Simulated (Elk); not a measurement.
## Eigenvalues along a path: Tc (fcc type)

```
cell (Å)
  0.0000 1.9399 1.9399
  1.9399 0.0000 1.9399
  1.9399 1.9399 0.0000
atom  nuclear charge  fractional position
  1  43.00  0.0000 0.0000 0.0000
```

The cell is a prototype at a set volume, not relaxed; it needn't be the stable phase.

All numbers are PBE results (scalar-relativistic) from Elk 11.2.3 (with local patches), with a Γ-centred 17×17×17 k mesh, Fermi–Dirac smearing of 0.054 eV, R·Kmax = 7.5, lmax = 8, sphere radii Tc 2.39 bohr, no spin polarisation. Methods: all-electron APW+lo with Dirac cores.

This run: fcc structure.

Elk's basis wasn't converged run by run.

Path points, in fractions of the reciprocal vectors: Γ (0.000, 0.000, 0.000), X (0.500, 0.000, 0.500), U (0.625, 0.250, 0.625), K (0.375, 0.375, 0.750), L (0.500, 0.500, 0.500), W (0.500, 0.250, 0.750). The distance column jumps between branches of the path. Levels in eV from the Fermi level; bands 5 to 10, counted from the lowest band of the run. The gap is zero.

```
# k(1/Å) point b5 b6 b7 b8 b9 b10
0.000 Γ -7.42 -1.77 -1.77 -1.77 0.81 0.81
0.231 - -7.14 -2.00 -1.60 -1.60 0.55 0.89
0.463 - -6.36 -2.61 -1.11 -1.11 -0.12 1.13
0.694 - -5.37 -3.38 -0.72 -0.31 -0.31 1.49
0.925 - -4.91 -4.12 -0.40 0.72 0.72 1.92
1.157 - -5.22 -4.72 1.13 1.88 1.88 2.33
1.388 - -5.64 -5.09 2.66 2.94 2.94 2.94
1.619 X -5.82 -5.22 2.76 3.38 3.38 3.83
1.810 - -5.67 -5.07 1.93 2.49 3.29 5.43
2.001 - -5.31 -4.61 0.47 1.83 2.99 7.38
2.192 U -4.84 -3.90 -0.75 1.06 2.54 9.40
3.184 K -4.84 -3.90 -0.75 1.06 2.54 9.40
3.398 - -4.21 -3.14 -1.82 0.29 1.90 7.71
3.613 - -3.61 -2.76 -2.54 -0.24 1.16 6.16
3.828 - -3.69 -2.92 -2.36 -0.49 0.39 4.53
4.043 - -4.51 -2.95 -1.74 -0.43 -0.32 2.89
4.257 - -5.54 -2.70 -1.33 -0.93 -0.14 1.59
4.472 - -6.50 -2.29 -1.38 -1.35 0.28 0.95
4.687 - -7.18 -1.92 -1.67 -1.63 0.66 0.81
4.901 Γ -7.42 -1.77 -1.77 -1.77 0.81 0.81
5.135 - -7.13 -1.93 -1.64 -1.64 0.73 0.73
5.369 - -6.38 -2.24 -1.39 -1.39 0.64 0.64
5.603 - -5.56 -2.17 -1.36 -1.36 0.97 0.97
5.836 - -5.30 -1.59 -1.59 -1.11 1.74 1.74
6.070 - -5.39 -1.82 -1.82 0.43 2.50 2.50
6.304 L -5.46 -1.91 -1.91 1.23 2.81 2.81
6.495 - -5.28 -2.11 -1.75 0.47 2.77 3.73
6.686 - -4.81 -2.63 -1.28 -0.58 2.66 5.26
6.877 - -4.16 -3.26 -1.48 -0.56 2.53 6.89
7.067 - -3.81 -3.49 -2.16 0.13 2.61 8.52
7.258 - -4.18 -2.95 -2.58 0.36 3.08 10.01
7.449 W -4.31 -2.73 -2.73 0.31 3.37 10.78
7.652 - -4.61 -3.79 -1.42 0.75 3.37 9.18
7.854 - -5.19 -4.58 0.10 1.66 3.38 7.38
8.056 - -5.64 -5.06 1.77 2.45 3.38 5.50
8.259 X -5.82 -5.22 2.76 3.38 3.38 3.83
```

Run time: the Elk run behind this needed 12 s of wall time on one thread of Intel Xeon 6975P-C (Granite Rapids). Command: `OMP_NUM_THREADS=1 elk`. The host was shared with other jobs.
